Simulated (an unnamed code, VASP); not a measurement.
**One calculation of N2, two programs**

```
N
1.0
     9.00000    0.00000    0.00000
     0.00000    9.50000    0.00000
     0.00000    0.00000   10.00000
N
2
Direct
  0.50000 0.50000 0.44536
  0.50000 0.50000 0.55464
```

Alike in both runs: functional r2SCAN; k mesh 1 × 1 × 1; occupations gaussian, width 0.05 eV; no spin polarisation.

The unnamed code relaxed the structure, and its values are those at the end. VASP's run is a single point on that final structure, the one shown.

```csv
,VASP,unnamed code
version,VASP 6.6.1,unnamed code
potentials or method,"VASP PAW PBE potentials, release 64 (N)","plane waves, PAW"
plane-wave cutoff (eV),520,600
valence electrons in the cell,10,10
```

```tsv
	VASP	unnamed code	unnamed code less VASP
rms of the force components (eV/Å)	1.351	0.006	-1.3452
```

One of these differences is far larger than is usual between the two programs; its cause wasn't traced. The unnamed code warned: «stress_scf_threshold_loose».

Caveats: the standard files for N, O and F lose accuracy on very short bonds; the PAW data sets were made with another functional, which shifts forces and pressure a little (VASP). r2SCAN opens gaps a little over a GGA but as a rule still falls short of measured ones.
